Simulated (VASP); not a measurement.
**BN: structure and properties in VASP**

Wanted: the relaxed cell of BN and its properties. The steps: first try, relaxing cell and atoms (PBE + D3(BJ)), density, ELF and potential (PBE + D3(BJ)), bands along the symmetry lines (PBE + D3(BJ)), total and projected DOS (PBE + D3(BJ)), electric field gradients (PBE + D3(BJ)), dielectric tensor and Born charges (PBE + D3(BJ)) and self-consistent run (PBE + D3(BJ)), changed input. The start is a cell from a database of measured crystal structures.

Method: PBE with D3(BJ); plane waves and PAW (B, N), in VASP 6.6.1.

The database entry behind the starting cell has ideal inner coordinates that were not refined, so it need not match the best structure at ambient conditions.

### Step 1. Set-up

Before any relaxation, the start is as follows. Symmetry: P6_3mc, No. 186, hexagonal system. Conventional cell: a = 2.536 Å, b = 2.536 Å, c = 4.199 Å, α = 90.00°, β = 90.00°, γ = 120.00°. B has 4 N at 1.56 to 1.57 Å nearest. Nearest to N lie 4 B at 1.56 to 1.57 Å. Farther neighbours and most contacts between anions are not listed.

Coordinates:

```xyz
4
Lattice="2.5360 0.0000 0.0000 -1.2680 2.1962 0.0000 0.0000 0.0000 4.1990" Properties=species:S:1:pos:R:3 pbc="T T T"
B     1.2680    0.7321    0.0000
B     0.0000    1.4642    2.0995
N     1.2680    0.7321    1.5746
N     0.0000    1.4642    3.6741
```

### Step 2. First try

This run is made with a changed input; what comes of it follows.

The input, INCAR:

```
SYSTEM = BN
PREC = Accurate
ENCUT = 520
EDIFF = 1E-06
NELM = 52
ISMEAR = 0
SIGMA = 0.05
LREAL = .FALSE.
ALGO = Normal
GGA = PE
IVDW = 12
NBANDS = 14
LORBIT = 11
LWAVE = .FALSE.
LCHARG = .FALSE.
KPAR = 4
IBRION = 2
NSW = 3
ISIF = 3
EDIFFG = -0.01
```

The input, POSCAR:

```
BN
1.0
    2.5360000000      0.0000000000      0.0000000000
   -1.2680000000      2.1962404240      0.0000000000
    0.0000000000      0.0000000000      4.1990000000
B N
2 2
Direct
    0.6666666667      0.3333333333      0.0000000000
    0.3333333333      0.6666666667      0.5000000000
    0.6666666667      0.3333333333      0.3750000000
    0.3333333333      0.6666666667      0.8750000000
```

The input, KPOINTS:

```
Automatic mesh
0
Gamma
10 10 5
0 0 0
```

PAW data sets: B and N (PBE family, release 64).

On the command line:

```console
> mpirun -np 4 vasp_std
```

The program printed:

```text
[banner, memory and clock lines left out]
running    4 mpi-ranks, on    1 nodes
[...]
LDA part: xc-table for (Slater+PW92), standard interpolation
 POSCAR, INCAR and KPOINTS ok, starting setup
[...]
entering main loop
       N       E                     dE             d eps       ncg     rms          rms(c)
DAV:   1     0.400935038141E+02    0.40094E+02   -0.85565E+03  1176   0.112E+03
DAV:   2    -0.343948749575E+02   -0.74488E+02   -0.69984E+02  1594   0.247E+02
DAV:   3    -0.367865499000E+02   -0.23917E+01   -0.23833E+01  1638   0.424E+01
DAV:   4    -0.367963165644E+02   -0.97667E-02   -0.97660E-02  1242   0.291E+00
[...]
DAV:  11    -0.348189456334E+02   -0.58349E-05   -0.50948E-05  1530   0.626E-02    0.142E-02
DAV:  12    -0.348189467583E+02   -0.11249E-05   -0.71609E-06  1470   0.261E-02    0.203E-03
DAV:  13    -0.348189468780E+02   -0.11970E-06   -0.19608E-07   732   0.491E-03
   1 F= -.35664279E+02 E0= -.35664279E+02  d E =-.356643E+02
[...]
N       E                     dE             d eps       ncg     rms          rms(c)
DAV:   1    -0.348350246145E+02   -0.16078E-01   -0.23832E-01  1428   0.443E+00    0.509E-01
DAV:   2    -0.348300747572E+02    0.49499E-02   -0.10783E-02  1464   0.998E-01    0.190E-01
DAV:   3    -0.348296533404E+02    0.42142E-03   -0.14816E-03  1490   0.314E-01    0.589E-02
DAV:   4    -0.348295776041E+02    0.75736E-04   -0.10322E-04  1502   0.103E-01    0.253E-02
DAV:   5    -0.348295652376E+02    0.12366E-04   -0.24828E-05  1428   0.426E-02    0.110E-02
DAV:   6    -0.348295647279E+02    0.50973E-06   -0.11484E-06   936   0.111E-02
   2 F= -.35663960E+02 E0= -.35663960E+02  d E =0.318537E-03
 trial-energy change:    0.000319  1 .order    0.000301   -0.005566    0.006168
 step:   0.4721(harm=  0.4744)  dis= 0.00131  next Energy=   -35.665591 (dE=-0.131E-02)
[...]
N       E                     dE             d eps       ncg     rms          rms(c)
DAV:   1    -0.348269496523E+02    0.26156E-02   -0.66541E-02  1428   0.235E+00    0.269E-01
DAV:   2    -0.348255738629E+02    0.13758E-02   -0.29791E-03  1470   0.525E-01    0.101E-01
DAV:   3    -0.348254559830E+02    0.11788E-03   -0.41766E-04  1478   0.167E-01    0.311E-02
DAV:   4    -0.348254363384E+02    0.19645E-04   -0.28528E-05  1508   0.545E-02    0.135E-02
DAV:   5    -0.348254338721E+02    0.24662E-05   -0.68807E-06  1416   0.224E-02    0.584E-03
DAV:   6    -0.348254340404E+02   -0.16822E-06   -0.31784E-07   702   0.592E-03
   3 F= -.35665579E+02 E0= -.35665579E+02  d E =-.129975E-02
[...]
opt :   0.4816  next Energy=   -35.665579 (dE=-0.130E-02)
```

Wall time 4.2 s (4 MPI ranks of Intel Xeon 6975P-C (Granite Rapids), shared host); peak memory 0.57 GiB.

Lines that name or quote the potential files are left out of all logs, and their timing lines are given in words.

From OUTCAR (step 2):

```text
 Edisp (eV)   -0.83440

 k-point     1 :       0.0000    0.0000    0.0000
  band No.  band energies     occupation
    ...
      4       5.4803      2.00000
      5       5.4803      2.00000
      6       7.3312      2.00000
      7       7.6159      2.00000
      8       7.6159      2.00000
      9      16.0021      0.00000
     10      16.0021      0.00000
     11      16.2521      0.00000
     12      17.1979      0.00000
     13      18.4578      0.00000
    ...

 Edisp (eV)   -0.84014

  Total       0.01729     0.01729    -0.00496     0.00000     0.00000     0.00000
  in kB       1.17756     1.17756    -0.33750     0.00000     0.00000     0.00000
  external pressure =        0.67 kB  Pullay stress =        0.00 kB

 POSITION                                       TOTAL-FORCE (eV/Angst)
 -----------------------------------------------------------------------------------
      1.27104      0.73383      0.00132         0.000000     -0.000000     -0.012006
     -0.00000      1.46767      2.10361        -0.000000      0.000000     -0.012006
      1.27104      0.73383      1.57540        -0.000000      0.000000      0.012006
     -0.00000      1.46767      3.67770         0.000000     -0.000000      0.012006
 -----------------------------------------------------------------------------------
    total drift:                               -0.000000     -0.000000     -0.000317

  FREE ENERGIE OF THE ION-ELECTRON SYSTEM (eV)
  ---------------------------------------------------
  free  energy   TOTEN  =       -35.6655786726 eV

  energy  without entropy=      -35.6655786726  energy(sigma->0) =      -35.66557867

[... 19 further parts left out ...]
[key lines of the parts left out:]
E-fermi :   7.8597
```

CONTCAR:

```
BN
   1.00000000000000
     2.5420735625910784    0.0000000000000000   -0.0000000000000000
    -1.2710367812955392    2.2015002834953679    0.0000000000000000
     0.0000000000000000    0.0000000000000000    4.2045863567319337
  B               N
     2     2
Direct
     0.6666666667000030    0.3333333332999970    0.0003133784242438
     0.3333333332999970    0.6666666667000030    0.5003133784242438
     0.6666666667000030    0.3333333332999970    0.3746866215757562
     0.3333333332999970    0.6666666667000030    0.8746866215757562
```

The relaxation used up its NSW steps before forces and stress met EDIFFG.

The fault in the input: too few ionic steps (NSW = "3"). Raise NSW.

### Step 3. Relaxing cell and atoms (PBE + D3(BJ))

The start need not lie at this functional's minimum. ISIF = 3 frees volume, shape and positions, and EDIFFG sets the threshold on forces and stress at which the search stops.

Changes to INCAR since step 2:

```diff
@@ -4,3 +4,3 @@
 EDIFF = 1E-06
-NELM = 52
+NELM = 100
 ISMEAR = 0
@@ -17,3 +17,3 @@
 IBRION = 2
-NSW = 3
+NSW = 60
 ISIF = 3
```

POSCAR is that of step 2.

KPOINTS is that of step 2.

On the command line:

```console
> mpirun -np 4 vasp_std
```

The program printed:

```text
[... set-up lines as in an earlier step ...]
 entering main loop
       N       E                     dE             d eps       ncg     rms          rms(c)
[... 13 cycles as in an earlier step ...]
   1 F= -.35664279E+02 E0= -.35664279E+02  d E =-.356643E+02
 curvature:   0.00 expect dE= 0.000E+00 dE for cont linesearch  0.000E+00
 trial: gam= 0.00000 g(F)=  0.640E-03 g(S)=  0.493E-02 ort = 0.000E+00 (trialstep = 0.100E+01)
 search vector abs. value=  0.557E-02
 bond charge predicted
       N       E                     dE             d eps       ncg     rms          rms(c)
[... 6 cycles as in an earlier step ...]
   2 F= -.35663960E+02 E0= -.35663960E+02  d E =0.318537E-03
[...]
3 F= -.35665579E+02 E0= -.35665579E+02  d E =-.129975E-02
[...]
4 F= -.35665578E+02 E0= -.35665578E+02  d E =-.129922E-02
[...]
5 F= -.35665578E+02 E0= -.35665578E+02  d E =0.294050E-06
 trial-energy change:    0.000000  1 .order   -0.000001   -0.000033    0.000031
 step:   0.4602(harm=  0.4602)  dis= 0.00027  next Energy=   -35.665587 (dE=-0.848E-05)
 bond charge predicted
       N       E                     dE             d eps       ncg     rms          rms(c)
DAV:   1    -0.348256919385E+02    0.13059E-03   -0.62451E-04  1206   0.211E-01    0.801E-03
DAV:   2    -0.348256915662E+02    0.37231E-06   -0.79172E-06  1584   0.255E-02
   6 F= -.35665586E+02 E0= -.35665586E+02  d E =-.791783E-05
 curvature:  -0.23 expect dE=-0.133E-05 dE for cont linesearch -0.741E-07
 trial: gam= 0.15115 g(F)=  0.119E-06 g(S)=  0.554E-05 ort =-0.344E-05 (trialstep = 0.809E+00)
 search vector abs. value=  0.547E-05
 reached required accuracy - stopping structural energy minimisation
```

The job ended after 6.6 s (4 MPI ranks; peak memory 0.58 GiB; 24 s of CPU time).

OUTCAR, selected parts (step 3):

```text
 Found     42 irreducible k-points:

   NELECT =      16.0000    total number of electrons

 Edisp (eV)   -0.83976

 E-fermi :   7.8567

 k-point     1 :       0.0000    0.0000    0.0000
  band No.  band energies     occupation
    ...
      4       5.4751      2.00000
      5       5.4751      2.00000
      6       7.3338      2.00000
      7       7.6100      2.00000
      8       7.6100      2.00000
      9      15.9969      0.00000
     10      15.9969      0.00000
     11      16.2469      0.00000
     12      17.1873      0.00000
     13      18.4492      0.00000
    ...

 k-point     2 :       0.1000    0.0000    0.0000
  band No.  band energies     occupation
    ...
      4       4.5020      2.00000
      5       5.0778      2.00000
      6       6.8017      2.00000
      7       7.1189      2.00000
      8       7.3833      2.00000
      9      15.6793      0.00000
     10      16.4249      0.00000
     11      16.5759      0.00000
     12      17.8699      0.00000
     13      19.0626      0.00000
    ...

 Edisp (eV)   -0.83989

  Total      -0.01329    -0.01329    -0.01028     0.00000     0.00000     0.00000
  in kB      -0.90495    -0.90495    -0.69957     0.00000     0.00000     0.00000
  external pressure =       -0.84 kB  Pullay stress =        0.00 kB

  energy-cutoff  :      520.00
  volume of cell :       23.54
      direct lattice vectors                 reciprocal lattice vectors
     2.542459281 -0.000000000 -0.000000000     0.393319967  0.227083389  0.000000000
    -1.271229640  2.201834325  0.000000000     0.000000000  0.454166778  0.000000000
     0.000000000  0.000000000  4.204563559     0.000000000  0.000000000  0.237836814

 POSITION                                       TOTAL-FORCE (eV/Angst)
 -----------------------------------------------------------------------------------
      1.27123      0.73394      0.00107         0.000000      0.000000     -0.000785
     -0.00000      1.46789      2.10335         0.000000     -0.000000     -0.000785
      1.27123      0.73394      1.57564        -0.000000     -0.000000      0.000785
     -0.00000      1.46789      3.67792         0.000000      0.000000      0.000785
 -----------------------------------------------------------------------------------
    total drift:                               -0.000000     -0.000000     -0.000719

  FREE ENERGIE OF THE ION-ELECTRON SYSTEM (eV)
  ---------------------------------------------------
  free  energy   TOTEN  =       -35.6655860593 eV

  energy  without entropy=      -35.6655860593  energy(sigma->0) =      -35.66558606

 reached required accuracy - stopping structural energy minimisation

 total charge
# of ion       s       p       d       tot
------------------------------------------
    1        0.678   1.364   0.000   2.042
    2        0.678   1.364   0.000   2.042
    3        1.216   2.767   0.000   3.983
    4        1.216   2.767   0.000   3.983
--------------------------------------------------
tot          3.789   8.261   0.000  12.050

[... 8 parts as in an earlier step ...]

[... 5 further parts left out ...]
```

The gap is read on the k-mesh alone, so it is an upper bound where the band edges lie off the mesh. The run keeps the 12 symmetry operations of its start, so it cannot find a distortion of lower symmetry.

The steps of the relaxation:

| step | energy less that of the first step (eV) | largest force (eV/Å) | pressure (GPa) | volume (Å³) |
| --- | --- | --- | --- | --- |
| 1 | 0.0000 | 0.0576 | 2.45 | 23.39 |
| 2 | 0.0003 | 0.0883 | -2.58 | 23.69 |
| 3 | -0.0013 | 0.0120 | 0.07 | 23.53 |
| 4 | -0.0013 | 0.0133 | 0.02 | 23.53 |
| 5 | -0.0013 | 0.0110 | -0.11 | 23.54 |
| 6 | -0.0013 | 0.0008 | -0.08 | 23.54 |

| conventional cell, symmetrised | before | after | change |
| --- | --- | --- | --- |
| a (Å) | 2.536 | 2.542 | +0.3 % |
| b (Å) | 2.536 | 2.542 | +0.3 % |
| c (Å) | 4.199 | 4.205 | +0.1 % |
| volume (Å³/atom) | 5.85 | 5.88 | +0.6 % |

The relaxed structure:

```cif
data_structure
_symmetry_space_group_name_H-M 'P 1'
_symmetry_Int_Tables_number 1
_cell_length_a 2.5425
_cell_length_b 2.5425
_cell_length_c 4.2046
_cell_angle_alpha 90.000
_cell_angle_beta 90.000
_cell_angle_gamma 120.000
_cell_volume 23.54
loop_
_atom_site_label
_atom_site_type_symbol
_atom_site_fract_x
_atom_site_fract_y
_atom_site_fract_z
_atom_site_occupancy
B1 B 0.66667 0.33333 0.00026 1
B2 B 0.33333 0.66667 0.50026 1
N3 N 0.66667 0.33333 0.37474 1
N4 N 0.33333 0.66667 0.87474 1
```

A gap read on the k-mesh alone can miss the band edges.

This step gave:

```
electrons                       : 16
bands                           : 14
irreducible k-points            : 42
symmetry operations             : 12
free energy (TOTEN)             : -35.67 eV
Fermi energy                    : 7.857 eV
pressure                        : -0.08365 GPa
metallic                        : no
valence top at k                : 0, 0, 0
conduction bottom at k          : 0.3, 0.3, 0
least direct gap at k           : 0.1, 0, 0
SCF cycles over all ionic steps : 33
gap on the k-mesh               : 5.375 eV
least direct gap on the k-mesh  : 8.296 eV
```

It ends with a largest force of 0.001 eV/Å and a pressure of -0.08 GPa. The volume lies +0.6 % from that of the database's start.

(Continued in part 2 of 4.)

[Lines on the potential files, build, host, timing and source positions are cut from VASP's logs without a mark.]

[Logs are printed without paths, hosts, clocks, repeated set-up lines and the standing remarks that a program may print on its own settings, such as how far it seeks lower states.]

[Hosts, paths, dates, database ids (printed as entryN), source tags and the programs' standing remarks are cut or masked in the printed files.]

[A measured line is paired with the nearest computed mode of its activity, which favours agreement.]

[In band tables of VASP the shares of atoms and orbitals are scaled to a sum of 1 inside the atoms' spheres.]
